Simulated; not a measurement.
All numbers below come from an electronic-structure code, DFT PBE+D3(BJ), scalar-relativistic, plane waves, PAW. Cutoff 420 eV, Γ-centred 12×12×1 mesh (5-atom cell), Gaussian smearing of 0.02 eV, no spin polarisation.

Formation energies are uncorrected and refer to the elements' standard structures at the same level. The references include grey tin and black phosphorus.

Question: Propose a candidate for a two-dimensional semiconductor made of Ga, P, S and Sn, with a gap near 0.7 eV, a formation energy near −0.17 eV/atom and about 2.5 Å² per atom, in a cell of 5 atoms. Its symmetry should be p3m1 (No. 69).

Answer: GaSnPS2, layer group p3m1 (No. 69). This is a two-dimensional sheet: the third axis spans vacuum and isn't periodic. Ga at height 6.50 Å has 3 P at 2.24 Å; Sn at height 1.44 Å has 6 S at 2.62 Å; P at height 6.00 Å has 3 Ga at 2.24 Å; S at height 2.88 Å has 3 Sn at 2.62 Å.

```
CELL_PARAMETERS angstrom
3.78096 0.00000 0.00000
-1.89048 3.27441 0.00000
0.00000 0.00000 37.46639
ATOMIC_POSITIONS crystal
Ga 0.66667 0.33333 0.36784
Sn 0.00000 0.00000 0.23285
P 0.00000 0.00000 0.35467
S 0.66667 0.33333 0.27132
S 0.33333 0.66667 0.19441
```

- Area per atom: 2.48 Å²
- Thickness between the outermost nuclei: 6.50 Å
- Energy over the elements: −0.169 eV/atom
- Gap on the 12×12×1 mesh of the 5-atom cell: 0.66 eV

It was reached by relaxing an invented guess, and it needn't be the stable form of this composition. Other answers may fit too; this one was computed.

Kohn–Sham gaps at this level usually fall short of measured ones. A structure relaxed within its symmetry needn't be a true minimum.

Wall time of the runs with 5 atoms in the input, where recorded: PBE+D3(BJ) single point, 22 s; PBE+D3(BJ) cell relaxation (2 runs), 3.2 to 4.6 min each. They ran on one thread of AMD EPYC (Zen 3). Launch command: `dft run input.yaml --threads 1 --pin off --max-ram 2560MiB --backend cpu --events-out ev --progress --plain --runs-dir out`. This isn't a like-for-like benchmark. The hosts were shared with other jobs. The program was a development build.
